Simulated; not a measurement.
**KMnF3: two electronic states of one cell**

Aim: solve KMnF3 (a distorted cell) from each of its saved states, at one geometry and mesh, and see which is lowest and how they differ.

Method: DFT, r2SCAN, plane waves, PAW.

### 1 Geometry

Cell: a = 4.174 Å, b = 4.181 Å, c = 4.220 Å, α = 89.50°, β = 89.95°, γ = 89.91°. First neighbours, in Å: F1: 2 Mn at 2.08 to 2.10, 4 K at 2.83 to 3.08; F2: 2 Mn at 2.04 to 2.15, 4 K at 2.92 to 3.01; F3: 2 Mn at 2.09 to 2.13, 4 K at 2.94 to 2.97; K4: 12 F at 2.83 to 3.08; Mn5: 6 F at 2.04 to 2.15.

Coordinates:

```cif
data_structure
_symmetry_space_group_name_H-M 'P 1'
_symmetry_Int_Tables_number 1
_cell_length_a 4.1741
_cell_length_b 4.1806
_cell_length_c 4.2200
_cell_angle_alpha 89.502
_cell_angle_beta 89.954
_cell_angle_gamma 89.906
_cell_volume 73.64
loop_
_atom_site_label
_atom_site_type_symbol
_atom_site_fract_x
_atom_site_fract_y
_atom_site_fract_z
_atom_site_occupancy
F1 F 0.49325 0.02603 0.99249 1
F2 F 0.98899 0.51335 0.02058 1
F3 F 0.99699 0.99789 0.52295 1
K1 K 0.49332 0.50009 0.50925 1
Mn1 Mn 0.99144 0.00017 0.01796 1
```

The states: A, no atom with a moment over 0.3 μB (no spin polarisation); B, Mn5 up (collinear spin). Each run reads its own saved solution as saved_state.

### 2 State A: the run

input.yaml reads:

```yaml
crystal:
  lattice:
    - [4.174139, 0.003415, 0.001691]
    - [0.003415, 4.180545, 0.018261]
    - [0.001691, 0.018261, 4.219944]
  atoms:
    - { symbol: F, position: [0.493248, 0.026026, 0.992487] }
    - { symbol: F, position: [0.988992, 0.513348, 0.020581] }
    - { symbol: F, position: [0.996987, 0.99789, 0.522949] }
    - { symbol: K, position: [0.493316, 0.500087, 0.509252] }
    - { symbol: Mn, position: [0.991442, 0.000169, 0.017959] }
kpoints:
  mp_grid: { grid: [4, 4, 4], shift: [0.0, 0.5, 0.0] }
magnetization:
  spin_polarized: false
scf:
  occupations: { method: fermi_dirac }
  lower_state_search: "off"
  max_iter: 200
hamiltonian:
  pseudopotentials: { kind: paw }
  xc: r2scan
basis:
  ecutwfc: 500
  fft_grid_basis: typed
output:
  forces: true
  stress: true
  eigenvalues: true
  populations: true
  elf: true
  write_potential: true
  volumetric_format: npy
  dos:
    e_range: [-12, 8]
    de: 0.05
    projected: { site_lists: { F: [F], K: [K], Mn: [Mn] } }
checkpoint:
  read: saved_state
```

The log of the run (excerpt; [...] marks lines left out):

```text
Warning: RAYON_NUM_THREADS=1 ignored (pool sized by the plan → 1); use --threads N
[...]
Pseudopotentials: kind: paw
Pseudopotential: F, paw, valence charge 7, recommended cutoff 500 eV (meta_gga), F.paw
Pseudopotential: K, paw, valence charge 9, recommended cutoff 500 eV (meta_gga), K.paw
Pseudopotential: Mn, paw, valence charge 15, recommended cutoff 500 eV (meta_gga), Mn.paw
Functional definition: r2SCAN
[...]
Crystal: 5 atoms, lattice volume = 73.637 Å³
Basis set: ecut = 500 eV, 1867 PW (Γ), exchange–correlation on 128×128×128 points (64 copies of the dense FFT grid, shifted against one another)
Bands: 28, of which v1, the nominal top of the filled ones, is band 23 counted from 1 (22 counted from 0)
Symmetry: 1 space group operations
Space group: P1 (ITA 1), of the structure as read, at distance tolerance 4.2e-5 Å
k-points: 32 of 64 (time reversal used)
[...]
SCF iter   1: F=-7878.296992 eV  HF=-7878.257879 eV  |F-HF|=3.91e-2  |Δ(HF+E_count)|=         —  Δρ=4.78e-3  dr2=1.38e-3  dr2_τ=3.30e-3  ethr=3.53e-6  ⟨swp⟩=2.0  Hψ=5602  notcnv=0
[...]
SCF iter   9: F=-7878.298365 eV  HF=-7878.298365 eV  |F-HF|=8.10e-9  |Δ(HF+E_count)|=   3.45e-8  Δρ=8.47e-6  dr2=1.92e-8  dr2_τ=1.66e-9  ethr=2.22e-10  ⟨swp⟩=8.9  Hψ=5994  notcnv=0
[...]
SCF converged after 9 iterations
Free energy (F): -7878.298365 eV
[...]
E sigma→0 (E₀):  -7878.198631 eV
Entropy (-TS):   -0.199467 eV (-39.893 meV/atom)
Fermi energy:    6.691179 eV
[...]
--- Forces (eV/Å), atoms counted from 1 ---
  atom   1  F     -0.02603281    -0.25505081     0.30752369
  atom   2  F      0.02853330    -0.21204282     0.00692012
  atom   3  F     -0.05430964     0.04673475    -0.17123705
  atom   4  K     -0.00541395     0.01733556     0.03513125
  atom   5  Mn     0.05729123     0.40248973    -0.17861986
[...]
--- Stress (GPa, compression-positive) ---
      -10.317313      -0.032191      -0.001128
       -0.032237     -10.179323      -0.247466
       -0.001210      -0.247394     -10.990110
  P = ⅓ Tr σ = -10.4956 GPa (-104.956 kbar)
--- Band table (eV; the first three rows and the last of 32) ---
  k-point 0: bands = ["-75.0999", "-42.6837", "-42.6645", "-42.6479", "-24.7812", "-19.1053", "-18.7586", "-18.6898", "-7.4923", "-7.4879", "-7.4837", "-0.2788", "-0.1868", "-0.1461", "1.1916", "1.2239", "1.2628", "1.3202", "1.4187", "1.4366", "6.0396", "6.0967", "6.1255", "7.7737", [...]
--- Löwdin populations: 5 sites ---
  site symbol       q [e]
     0      F      7.6290
     1      F      7.6273
     2      F      7.6350
     3      K      8.1597
     4     Mn     13.8230
  spilling = 0.002801 (of n_electrons = 45.000000)
```

Run time: 14 s. Hardware: 1 thread of an x86-64 CPU, shared host; peak memory 0.58 GiB.

### 3 State A: levels and charges

States per cell by energy window, from dos.tsv and pdos.tsv (tetrahedra; eV from the Fermi level):

| from | to | total | F p | Mn d |
| --- | --- | --- | --- | --- |
| -8.0 | -7.0 | 1.98 | 1.73 | 0.07 |
| -7.0 | -6.0 | 6.97 | 6.30 | 0.51 |
| -6.0 | -5.0 | 8.71 | 8.43 | 0.17 |
| -5.0 | -4.0 | 0.33 | 0.33 | 0.00 |
| -4.0 | -3.0 | 0.00 | 0.00 | 0.00 |
| -3.0 | -2.0 | 0.00 | 0.00 | 0.00 |
| -2.0 | -1.0 | 0.00 | 0.00 | 0.00 |
| -1.0 | 0.0 | 5.53 | 0.31 | 5.21 |
| 0.0 | 1.0 | 0.46 | 0.04 | 0.42 |
| 1.0 | 2.0 | 2.51 | 0.15 | 2.26 |
| 2.0 | 3.0 | 1.50 | 0.22 | 1.24 |
| 3.0 | 4.0 | 0.18 | 0.01 | 0.00 |
| 4.0 | 5.0 | 0.52 | 0.04 | 0.01 |

Gathered by element (positive charge: electrons given up): Löwdin charges also hold the electrons that the projection spills.

| element | atoms | Löwdin charge (e) |
| --- | --- | --- |
| F | 3 | -0.63 |
| K | 1 | +0.84 |
| Mn | 1 | +1.18 |

The Löwdin projection spills 0.3 % of the electrons and depends on the orbitals chosen; where it disagrees with Bader's partition, neither is an observable.

### 4 State B: the run

Edit input.yaml of step 2 so:

```diff
@@ -14,3 +14,3 @@
 magnetization:
-  spin_polarized: false
+  spin_polarized: true
 scf:
```

The log of the run (excerpt; [...] marks lines left out):

```text
Warning: RAYON_NUM_THREADS=1 ignored (pool sized by the plan → 1); use --threads N
band count auto-derived: 30 (N_el = 45.0; filled up to band 23; 28 by the electrons, moments and atoms)
[...]
[... 5 set-up lines as earlier in the session ...]
[...]
Crystal: 5 atoms, lattice volume = 73.637 Å³
Basis set: ecut = 500 eV, 1867 PW (Γ), exchange–correlation on 128×128×128 points (64 copies of the dense FFT grid, shifted against one another)
Bands: 30, of which v1, the nominal top of the filled ones, is band 23 counted from 1 (22 counted from 0)
[... 1 set-up line as earlier in the session ...]
[...]
Free energy (F): -7881.961914 eV
[...]
E sigma→0 (E₀):  -7881.961913 eV
Entropy (-TS):   -0.000001 eV (-0.000 meV/atom)
Fermi energy:    8.054169 eV
[...]
--- Forces (eV/Å), atoms counted from 1 ---
  atom   1  F     -0.05369230    -0.05031151     0.16023421
  atom   2  F      0.01383114    -0.41148568     0.05819678
  atom   3  F     -0.01571790     0.05082556    -0.33216699
  atom   4  K     -0.00722874     0.01019937     0.05068732
  atom   5  Mn     0.06284288     0.39965541     0.06244095
[...]
--- Stress (GPa, compression-positive) ---
       -0.041156      -0.024348       0.001614
       -0.024348       0.319907      -0.221540
        0.001615      -0.221541      -0.742010
  P = ⅓ Tr σ = -0.1544 GPa (-1.544 kbar)
--- Band table (eV; the first three rows and the last of 64) ---
[...]
--- Löwdin populations: 5 sites ---
  site symbol       q [e]    m [muB]
     0      F      7.7036     0.0804
     1      F      7.7022     0.0814
     2      F      7.7073     0.0778
     3      K      8.1682     0.0013
     4     Mn     13.5659     4.7409
  spilling = 0.003395 (of n_electrons = 45.000000)
```

Wall time 34 s (1 thread of an x86-64 CPU, shared host); peak memory 0.61 GiB.

### 5 State B: levels and charges

States per cell by energy window, from dos.tsv and pdos.tsv (tetrahedra; eV from the Fermi level):

| from | to | total | up | down | F p | Mn d |
| --- | --- | --- | --- | --- | --- | --- |
| -10.0 | -9.0 | 0.34 | 0.34 | 0.00 | 0.28 | 0.02 |
| -9.0 | -8.0 | 3.43 | 2.44 | 0.99 | 2.91 | 0.36 |
| -8.0 | -7.0 | 6.18 | 2.72 | 3.46 | 5.59 | 0.45 |
| -7.0 | -6.0 | 7.93 | 3.49 | 4.45 | 7.72 | 0.12 |
| -6.0 | -5.0 | 0.10 | 0.00 | 0.10 | 0.10 | 0.00 |
| -5.0 | -4.0 | 0.00 | 0.00 | 0.00 | 0.00 | 0.00 |
| -4.0 | -3.0 | 3.18 | 3.18 | 0.00 | 0.33 | 2.82 |
| -3.0 | -2.0 | 1.12 | 1.12 | 0.00 | 0.16 | 0.92 |
| -2.0 | -1.0 | 0.70 | 0.70 | 0.00 | 0.19 | 0.50 |
| -1.0 | 0.0 | 0.00 | 0.00 | 0.00 | 0.00 | 0.00 |
| 0.0 | 1.0 | 0.00 | 0.00 | 0.00 | 0.00 | 0.00 |
| 1.0 | 2.0 | 0.38 | 0.04 | 0.34 | 0.01 | 0.30 |
| 2.0 | 3.0 | 3.41 | 0.18 | 3.23 | 0.12 | 2.92 |
| 3.0 | 4.0 | 2.01 | 0.43 | 1.58 | 0.14 | 1.18 |
| 4.0 | 5.0 | 1.31 | 0.65 | 0.66 | 0.09 | 0.19 |

On the mesh the valence top lies at -1.24 eV and the conduction bottom at 1.10 eV on this scale.

Gathered by element (positive charge: electrons given up): Löwdin charges also hold the electrons that the projection spills.

| element | atoms | Löwdin charge (e) | sphere moment, size (μB) |
| --- | --- | --- | --- |
| F | 3 | -0.71 to -0.70 | 0.07 |
| K | 1 | +0.83 | 0.00 |
| Mn | 1 | +1.44 | 4.17 |

The Löwdin projection spills 0.3 % of the electrons and depends on the orbitals chosen; where it disagrees with Bader's partition, neither is an observable.

The main site moments: Mn5 up.

### 6 Comparison

| state | free energy (meV/atom) | largest site moment (μB) | size of the net moment (μB/cell) | gap (eV) | pressure (GPa) | largest force (eV/Å) | SCF cycles |
| --- | --- | --- | --- | --- | --- | --- | --- |
| A | 732.7 | – | – | metal | -10.5 | 0.44 | 9 |
| B | 0.0 | 4.17 | 5.00 | 2.34 | -0.2 | 0.42 | 10 |

**Reading.** State B lies lowest, 732.7 meV per atom under state A. They differ in kind: A is a metal, B is gapped. At the same volume their pressures differ by 10.3 GPa, the state with the larger moments having the higher pressure, so it wants the larger volume. Not all runs allow spin: where it is off, the gap in energy is mostly the cost of forbidding moments, not two ends of one search.

Caveats: an odd count of electrons without spin polarisation forces a partly filled band; a 3d oxide or halide that comes out metallic without a U or exact exchange, which may be an insulator in nature; the k mesh is coarse for a cell without a gap.
